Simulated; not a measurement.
**CuSeO4 (element-swapped structure): how the settings move a single-point run**

Question: which choices in the input matter for CuSeO4 (element-swapped structure)?

Method: reference: DFT PBE, plane waves, PAW, scalar-relativistic, collinear spin.

### 1 The structure to begin with

It takes space group F-43m (No. 216, cubic). The conventional cell has a = 7.382 Å, b = 7.382 Å, c = 7.382 Å, α = 90.00°, β = 90.00°, γ = 90.00°. Se (site symmetry -43m) has 4 O at 1.53 Å as nearest neighbours. Around O (site symmetry 3m) lie 1 Se at 1.53 Å and 1 Cu at 1.66 Å. Cu (site symmetry -43m) has 4 O at 1.66 Å as nearest neighbours.

As a file:

```
Se O Cu
1.0
     0.00000    3.69076    3.69076
     3.69076    0.00000    3.69076
     3.69076    3.69076    0.00000
Se O Cu
1 4 1
Cartesian
  0.0000 0.0000 0.0000
  6.4957 6.4957 6.4957
  4.5765 4.5765 6.4957
  6.4957 4.5765 4.5765
  4.5765 6.4957 4.5765
  5.5361 5.5361 5.5361
```

### 2 Baseline

input.yaml

```yaml
crystal:
  lattice:
    - [0.0, 3.690757, 3.690757]
    - [3.690757, 0.0, 3.690757]
    - [3.690757, 3.690757, 0.0]
  atoms:
    - { symbol: Se, position: [0.0, 0.0, 0.0] }
    - { symbol: O, position: [0.88, 0.88, 0.88] }
    - { symbol: O, position: [0.88, 0.88, 0.36] }
    - { symbol: O, position: [0.36, 0.88, 0.88] }
    - { symbol: O, position: [0.88, 0.36, 0.88] }
    - { symbol: Cu, position: [0.75, 0.75, 0.75], spin: 0.6 }
kpoints:
  mp_grid: { grid: [4, 4, 4], shift: [0, 0, 0] }
magnetization:
  spin_polarized: true
scf:
  occupations: { method: fermi_dirac, width: 0.0754 }
hamiltonian:
  pseudopotentials: { kind: paw }
  xc: pbe
basis:
  ecutwfc: 420
output:
  forces: true
  stress: true
  eigenvalues: true
```

Run with:

```sh
dft run input.yaml --threads 1 --pin off --max-ram 2560MiB --backend cpu --events-out ev --progress --plain --runs-dir out
```

Standard output, cut to the lines that bear on the results:

```text
Warning: RAYON_NUM_THREADS=1 ignored (pool sized by the plan → 1); use --threads N
[...]
Pseudopotentials: kind: paw
Pseudopotential: Se, paw, valence charge 16, recommended cutoff 420 eV (normal), Se.paw
Pseudopotential: O, paw, valence charge 6, recommended cutoff 420 eV (normal), O.paw
Pseudopotential: Cu, paw, valence charge 19, recommended cutoff 420 eV (normal), Cu.paw
Functional definition: PBE
[...]
Crystal: 6 atoms, lattice volume = 100.549 Å³
Basis set: ecut = 420 eV, 1989 PW (Γ), exchange–correlation on 72×72×72 points (8 copies of the dense FFT grid, shifted against one another)
Bands: 36, of which v1, the nominal top of the filled ones, is band 30 counted from 1 (29 counted from 0)
Symmetry: 24 space group operations
Space group: F-43m (ITA 216), of the structure as read, at distance tolerance 4.7e-5 Å
Magnetic group: BNS 216.74 (UNI 1576), of the structure as read, at distance tolerance 4.7e-5 Å
k-points: 8 of 64 (time reversal used)
[...]
Starting moments: Σ|m| = 0.6 μB on 1 of 6 sites
[...]
SCF iter   1: F=—  HF=-14356.369886 eV  |F-HF|=—  |Δ(HF+E_count)|=         —  Δρ=6.26e-2 (↑6.04e-2 ↓6.26e-2)  dr2=1.62e1  dr2_m=1.46e-1  M=0.760 μB ∫|m|=0.761 μB  β_m=0.30  ethr=3.10e-3  ⟨swp⟩=6.0  Hψ=2546  notcnv=0  defer=2
[...]
spin-set hold released at iteration 2 (site moments show no strong build): the magnetisation degrees of freedom join the quasi-Newton model from the next iteration; the mixer history was kept
[...]
SCF iter  11: F=-14352.230639 eV  HF=-14352.230639 eV  |F-HF|=1.19e-9  |Δ(HF+E_count)|=   1.76e-9  Δρ=8.93e-7 (↑5.27e-7 ↓8.93e-7)  dr2=1.00e-9  dr2_m=8.89e-11  M=0.997 μB ∫|m|=1.020 μB  ethr=2.00e-11  ⟨swp⟩=1.2  Hψ=1681  notcnv=0
[...]
SCF converged after 11 iterations
an eigenvalue changed by more than its tolerance at an iteration that met the thresholds in force, so the SCF went on 1 time: the last check found none over its tolerance
Magnetization: 0.9971 μB (29.9985 up, 29.0015 down)
Absolute magnetization: 1.0188 μB (∫|ρ↑−ρ↓|, with the PAW one-centre terms)
Spin contamination: 0.0016 ħ² per cell (⟨S²⟩ above its minimum at these occupations)
Per-site moments (μB) at R_I (Å): [(0.0027625032252238317, 0.6328652855966582), (0.06343486458105507, 0.6328652855966582), (0.06343486458105556, 0.6328652855966584), (0.06343486458105535, 0.6328652855966584), (0.06343486458105531, 0.6328652855966584), (0.6177835569828697, 0.6856040593963796)]
Free energy (F): -14352.230639 eV
[...]
E sigma→0 (E₀):  -14352.202311 eV
Entropy (-TS):   -0.056656 eV (-9.443 meV/atom)
Fermi energy:    4.099276 eV
[...]
--- Forces (eV/Å), atoms counted from 1 ---
  atom   1  Se    -0.00000000     0.00000000     0.00000000
  atom   2  O     -0.46132709    -0.46132709    -0.46132709
  atom   3  O      0.46132709     0.46132709    -0.46132709
  atom   4  O     -0.46132709     0.46132709     0.46132709
  atom   5  O      0.46132709    -0.46132709     0.46132709
  atom   6  Cu     0.00000000    -0.00000000     0.00000000
[...]
--- Stress (GPa, compression-positive) ---
       47.754570      -0.000000      -0.000000
       -0.000000      47.754570      -0.000000
        0.000000      -0.000000      47.754570
  P = ⅓ Tr σ = 47.7546 GPa (477.546 kbar)
--- Band table (eV; the first three rows and the last of 16) ---
[...]
```

Run time: 4.1 s. Hardware: 1 thread of Intel Xeon 6975P-C (Granite Rapids), shared host; peak memory 0.42 GiB.

### 3 Variant: chi_scale 0.0

Changes to input.yaml since step 2:

```diff
@@ -18,2 +18,3 @@
   occupations: { method: fermi_dirac, width: 0.0754 }
+  initial_density: { chi_scale: 0.0 }
 hamiltonian:
```

Run with:

```sh
dft run input.yaml --threads 1 --pin off --max-ram 2560MiB --backend cpu --events-out ev --progress --plain --runs-dir out
```

Standard output, cut to the lines that bear on the results:

```text
Warning: RAYON_NUM_THREADS=1 ignored (pool sized by the plan → 1); use --threads N
[...]
[... 5 set-up lines as earlier in the session ...]
[...]
Crystal: 6 atoms, lattice volume = 100.549 Å³
Basis set: ecut = 420 eV, 1989 PW (Γ), exchange–correlation on 72×72×72 points (8 copies of the dense FFT grid, shifted against one another)
Bands: 36, of which v1, the nominal top of the filled ones, is band 30 counted from 1 (29 counted from 0)
[... 2 set-up lines as earlier in the session ...]
[...]
Free energy (F): -14352.230639 eV
[...]
E sigma→0 (E₀):  -14352.202311 eV
Entropy (-TS):   -0.056656 eV (-9.443 meV/atom)
Fermi energy:    4.099270 eV
[...]
--- Forces (eV/Å), atoms counted from 1 ---
  atom   1  Se    -0.00000000     0.00000000     0.00000000
  atom   2  O     -0.46131573    -0.46131573    -0.46131573
  atom   3  O      0.46131573     0.46131573    -0.46131573
  atom   4  O     -0.46131573     0.46131573     0.46131573
  atom   5  O      0.46131573    -0.46131573     0.46131573
  atom   6  Cu     0.00000000    -0.00000000     0.00000000
[...]
--- Stress (GPa, compression-positive) ---
       47.754619       0.000000       0.000000
        0.000000      47.754619      -0.000000
       -0.000000      -0.000000      47.754619
  P = ⅓ Tr σ = 47.7546 GPa (477.546 kbar)
--- Band table (eV; the first three rows and the last of 16) ---
[...]
```

Wall time 5 s (1 thread of Intel Xeon 6975P-C (Granite Rapids), shared host); peak memory 0.39 GiB.

Same state: the changed start leaves the energy within 0.5 meV/atom. Cost: 16 SCF cycles against 11.

### 4 Changed: pseudopotentials.kind nc, pseudopotentials.accuracy standard, ecutwfc 550 eV

Changes to input.yaml since step 2:

```diff
@@ -19,6 +19,6 @@
 hamiltonian:
-  pseudopotentials: { kind: paw }
+  pseudopotentials: { kind: nc, accuracy: standard }
   xc: pbe
 basis:
-  ecutwfc: 420
+  ecutwfc: "550 eV"
 output:
```

Run with:

```sh
dft run input.yaml --threads 1 --pin off --max-ram 2560MiB --backend cpu --events-out ev --progress --plain --runs-dir out
```

Standard output:

```text
Warning: basis.ecutwfc = 550 eV is below the records' recommended 1251.723767 eV, and the density's cutoff is lower with it unless basis.ecutrho_ratio is high enough to keep the records' density cutoff: compare with a run at a higher cutoff
Warning: RAYON_NUM_THREADS=1 ignored (pool sized by the plan → 1); use --threads N
Engine: dft, x86_64-unknown-linux-gnu
Pseudopotentials: kind: nc
Pseudopotential: Se, nc, valence charge 16, recommended cutoff 1170.089609 eV (normal), Se.nc.paw (PseudoDojo's, or run here from an input of PseudoDojo's; its table is named by hamiltonian.pseudopotentials.accuracy)
Pseudopotential: O, nc, valence charge 6, recommended cutoff 1142.878222 eV (normal), O.nc.paw (PseudoDojo's, or run here from an input of PseudoDojo's; its table is named by hamiltonian.pseudopotentials.accuracy)
Pseudopotential: Cu, nc, valence charge 19, recommended cutoff 1251.723767 eV (normal), Cu.nc.paw (PseudoDojo's, or run here from an input of PseudoDojo's; its table is named by hamiltonian.pseudopotentials.accuracy)
[... 1 set-up line as earlier in the session ...]
  parameter kappa = 0.804
  parameter beta = 0.06672455060314922
  exchange = pbe_x(kappa = kappa, mu = beta*pi^2/3)
  correlation = pbe_c(beta = beta)
Crystal: 6 atoms, lattice volume = 100.549 Å³
Basis set: ecut = 550 eV, 2891 PW (Γ), exchange–correlation on 80×80×80 points (8 copies of the dense FFT grid, shifted against one another)
Bands: 36, of which v1, the nominal top of the filled ones, is band 30 counted from 1 (29 counted from 0)
[... 2 set-up lines as earlier in the session ...]
Magnetic group: BNS 216.74 (UNI 1576), of the structure as read, at distance tolerance 4.7e-5 Å
k-points: 8 of 64 (time reversal used)
Non-local potential: Se, projectors of the file, l = 0: 2, l = 1: 2, l = 2: 2
Non-local potential: O, projectors of the file, l = 0: 2, l = 1: 2, l = 2: 1
Non-local potential: Cu, projectors of the file, l = 0: 2, l = 1: 2, l = 2: 2
Initial density: superposition of atomic densities (chi_scale 0.1, normalization cell, long waves kept (reshape's long-wave potential 0.05 eV rms))
Starting moments: Σ|m| = 0.6 μB on 1 of 6 sites
Initial wavefunctions: pseudopotential atomic-orbital guess
Functional: x = pbe(κ = 0.804, μ = 0.2195149727645171), c = pbe(β = 0.06672455060314922)
SCF iter   1: F=—  HF=-10130.608842 eV  |F-HF|=—  |Δ(HF+E_count)|=         —  Δρ=1.64e-1 (↑1.64e-1 ↓1.47e-1)  dr2=2.87e1  dr2_m=2.20e-1  M=0.737 μB ∫|m|=0.737 μB  β_m=0.30  ethr=3.10e-3  ⟨swp⟩=5.8  Hψ=2585  notcnv=0
preconditioner: auto → none  [metal: Δε(μ)=0.070 eV  Ē_g=15.612 eV  σ=0.075 eV  W_gap=0.22  n_scr=26 (ndim 8)  ℏωp=23.7 eV  f_vac=0.372  D(μ)=3.61/eV (n_scr^D=26)  sad-step TF]
SCF iter   2: F=—  HF=-10123.384210 eV  |F-HF|=—  |Δ(HF+E_count)|=    7.22e0  Δρ=1.09e-1 (↑1.09e-1 ↓9.69e-2)  dr2=1.20e1  dr2_m=1.19e-1  M=0.731 μB ∫|m|=0.733 μB  β_m=0.30  ethr=3.10e-3  ⟨swp⟩=3.0  Hψ=1326  notcnv=0  defer=24
spin-set hold released at iteration 2 (site moments show no strong build): the magnetisation degrees of freedom join the quasi-Newton model from the next iteration; the mixer history was kept
SCF iter   3: F=—  HF=-10118.158794 eV  |F-HF|=—  |Δ(HF+E_count)|=    5.23e0  Δρ=3.11e-2 (↑3.11e-2 ↓2.64e-2)  dr2=6.59e-1  dr2_m=5.30e-2  M=0.738 μB ∫|m|=0.741 μB  β_m=0.30  ethr=3.10e-3  ⟨swp⟩=3.2  Hψ=1340  notcnv=0  defer=22
SCF iter   4: F=—  HF=-10117.942916 eV  |F-HF|=—  |Δ(HF+E_count)|=   2.16e-1  Δρ=1.27e-2 (↑1.22e-2 ↓1.27e-2)  dr2=1.17e-1  dr2_m=2.21e-2  M=0.759 μB ∫|m|=0.764 μB  β_m=0.46  ethr=1.12e-3  ⟨swp⟩=2.0  Hψ=1108  notcnv=0  defer=22
SCF iter   5: F=—  HF=-10117.923063 eV  |F-HF|=—  |Δ(HF+E_count)|=   1.99e-2  Δρ=3.10e-3 (↑2.31e-3 ↓3.10e-3)  dr2=4.68e-3  dr2_m=3.41e-3  M=0.798 μB ∫|m|=0.808 μB  β_m=0.59  ethr=1.99e-4  ⟨swp⟩=2.0  Hψ=1194  notcnv=0  defer=22
SCF iter   6: F=—  HF=-10117.924257 eV  |F-HF|=—  |Δ(HF+E_count)|=   1.19e-3  Δρ=1.29e-3 (↑1.29e-3 ↓1.20e-3)  dr2=3.13e-4  dr2_m=1.19e-3  M=0.832 μB ∫|m|=0.846 μB  β_m=0.72  ethr=7.94e-6  ⟨swp⟩=2.1  Hψ=972  notcnv=0  defer=22
SCF iter   7: F=—  HF=-10117.924763 eV  |F-HF|=—  |Δ(HF+E_count)|=   5.06e-4  Δρ=9.71e-4 (↑7.36e-4 ↓9.71e-4)  dr2=1.10e-4  dr2_m=6.48e-4  M=0.859 μB ∫|m|=0.875 μB  β_m=0.86  ethr=5.31e-7  ⟨swp⟩=2.2  Hψ=1053  notcnv=0  defer=22
SCF iter   8: F=—  HF=-10117.925049 eV  |F-HF|=—  |Δ(HF+E_count)|=   2.86e-4  Δρ=1.08e-4 (↑1.08e-4 ↓9.53e-5)  dr2=1.44e-5  dr2_m=2.85e-6  M=0.897 μB ∫|m|=0.917 μB  β_m=0.85  ethr=1.86e-7  ⟨swp⟩=3.2  Hψ=1149  notcnv=0  defer=22
SCF iter   9: F=—  HF=-10117.925106 eV  |F-HF|=—  |Δ(HF+E_count)|=   5.77e-5  Δρ=3.26e-5 (↑2.43e-5 ↓3.26e-5)  dr2=8.76e-7  dr2_m=3.90e-7  M=0.896 μB ∫|m|=0.916 μB  β_m=0.83  ethr=2.44e-8  ⟨swp⟩=2.0  Hψ=1053  notcnv=0  defer=22
SCF iter  10: F=—  HF=-10117.925107 eV  |F-HF|=—  |Δ(HF+E_count)|=   9.68e-8  Δρ=8.43e-6 (↑8.38e-6 ↓8.43e-6)  dr2=2.08e-8  dr2_m=5.38e-8  M=0.896 μB ∫|m|=0.916 μB  β_m=0.89  ethr=1.69e-10  ⟨swp⟩=11.2  Hψ=2977  notcnv=0
SCF iter  11: F=-10117.925107 eV  HF=-10117.925107 eV  |F-HF|=6.89e-9  |Δ(HF+E_count)|=   2.57e-8  Δρ=1.53e-6 (↑1.53e-6 ↓9.94e-7)  dr2=7.71e-9  dr2_m=5.60e-10  M=0.896 μB ∫|m|=0.916 μB  ethr=3.53e-11  ⟨swp⟩=4.1  Hψ=1852  notcnv=0
SCF 1 converged in 11 iterations: F = -10117.925107 eV  dr2 = 7.71e-9
SCF converged after 11 iterations
Magnetization: 0.8963 μB (29.9481 up, 29.0519 down)
Absolute magnetization: 0.9158 μB (∫|ρ↑−ρ↓|)
Spin contamination: 0.0012 ħ² per cell (⟨S²⟩ above its minimum at these occupations)
Per-site moments (μB) at R_I (Å): [(0.00310852293967513, 0.6328652855966582), (0.07150771840085973, 0.6328652855966582), (0.07150771840086007, 0.6328652855966584), (0.07150771840085979, 0.6328652855966584), (0.07150771840086, 0.6328652855966584), (0.4778383028796877, 0.6856040593963796)]
Free energy (F): -10117.925107 eV
Harris-Foulkes:  -10117.925107 eV  (|F-HF|=6.89e-9)
Internal energy: -10117.871399 eV  (E = F + TS)
E sigma→0 (E₀):  -10117.898253 eV
Entropy (-TS):   -0.053707 eV (-8.951 meV/atom)
Fermi energy:    4.057463 eV
--- Per-component energies (eV) ---
  E_band       = -1329.910685
  E_kinetic    = 5434.432247
  E_local      = -13293.044184  (includes V_loc(G=0)·N_el)
  E_nonlocal   = -2369.495808
  E_hartree    = 5251.942751
  E_xc         = -1722.395591
  E_vxc        = -1605.688573  (∫ρ·V_xc dr)
  E_ewald      = -3419.310814
  E_smearing   = -0.053707  (= −TS)
  E_closure    = 0.000000  (closes the sum)
  Σ components = -10117.925107   (vs F -10117.925107, Δ=0.00e0)
--- Forces (eV/Å), atoms counted from 1 ---
  atom   1  Se    -0.00000000     0.00000000    -0.00000000
  atom   2  O     -0.99472122    -0.99472122    -0.99472122
  atom   3  O      0.99472122     0.99472122    -0.99472122
  atom   4  O     -0.99472122     0.99472122     0.99472122
  atom   5  O      0.99472122    -0.99472122     0.99472122
  atom   6  Cu     0.00000000    -0.00000000    -0.00000000
  max |Σ_I F_I| component: 4.07e-16 eV/Å
--- Stress (GPa, compression-positive) ---
       52.808033       0.000000       0.000000
       -0.000000      52.808033      -0.000000
        0.000000      -0.000000      52.808033
  P = ⅓ Tr σ = 52.8080 GPa (528.080 kbar)
--- Band table (eV; the first three rows and the last of 16) ---
  k-point 0 ↑: bands = ["-120.4756", "-72.3434", "-72.3434", "-72.3434", "-48.2396", "-48.2396", "-48.2396", "-48.0789", "-48.0789", "-21.2043", "-16.6998", "-16.6998", "-16.6998", "-9.4303", "-5.2747", "-5.2747", "-5.2747", "-1.6702", "-1.6702", "-1.4540", "-1.4540", "-1.4540", "1.8860", "1.8860", "1.8860", "2.5549", "2.5549", "4.0252", "4.0252", "4.0252", "7.0086", "9.2232", "11.5760", "11.5760", "11.5760", "14.3542"]
  k-point 1 ↑: bands = ["-120.4757", "-72.5527", "-72.4689", "-72.4689", "-48.5386", "-48.5196", "-48.5196", "-48.3585", "-48.3585", "-21.1732", "-16.8276", "-16.7022", "-16.7022", "-9.1024", "-5.5435", "-5.3243", "-5.3243", "-1.7190", "-1.7190", "-1.3442", "-1.2146", "-1.2146", "1.1219", "1.1219", "1.8670", "2.6389", "2.6389", "2.7580", "3.8881", "3.8881", "7.8946", "9.8001", "11.9351", "12.0533", "12.0533", "12.6474"]
  k-point 2 ↑: bands = ["-120.4758", "-72.6113", "-72.4912", "-72.4912", "-48.6630", "-48.6630", "-48.5286", "-48.3921", "-48.3921", "-21.1354", "-16.9552", "-16.7117", "-16.7117", "-8.7511", "-5.7987", "-5.3350", "-5.3350", "-1.7288", "-1.7288", "-1.0389", "-0.5697", "-0.5697", "0.1807", "0.1807", "1.8128", "1.8521", "2.7168", "2.7168", "3.7916", "3.7916", "8.7414", "10.4795", "11.0656", "12.6168", "12.6168", "12.9979"]
  k-point 7 ↓: bands = ["-120.0562", "-72.0118", "-71.9591", "-71.9590", "-48.6378", "-48.5570", "-48.5524", "-48.4405", "-48.1985", "-21.0174", "-16.8971", "-16.5856", "-16.5788", "-8.2997", "-5.8568", "-5.1831", "-5.1246", "-1.4310", "-1.1818", "-0.7596", "-0.4158", "0.1614", "0.1740", "0.5480", "0.9830", "2.1551", "3.1123", "3.3828", "3.4144", "4.1336", "10.2033", "11.2077", "11.5297", "11.6433", "13.3196", "13.7093"]
```

Wall time 4.9 s (1 thread of Intel Xeon 6975P-C (Granite Rapids), shared host); peak memory 0.4 GiB.

A change of potentials puts the total energy on another scale; the pressure goes from 47.8 to 52.8 GPa, the absolute moment goes from 1.02 to 0.92 μB and the largest force goes from 0.80 to 1.72 eV/Å. The cutoff changed too. The cutoff is under what these potentials recommend, as the log warns, so basis error is mixed in.

(Part 1 of 2 ends here.)
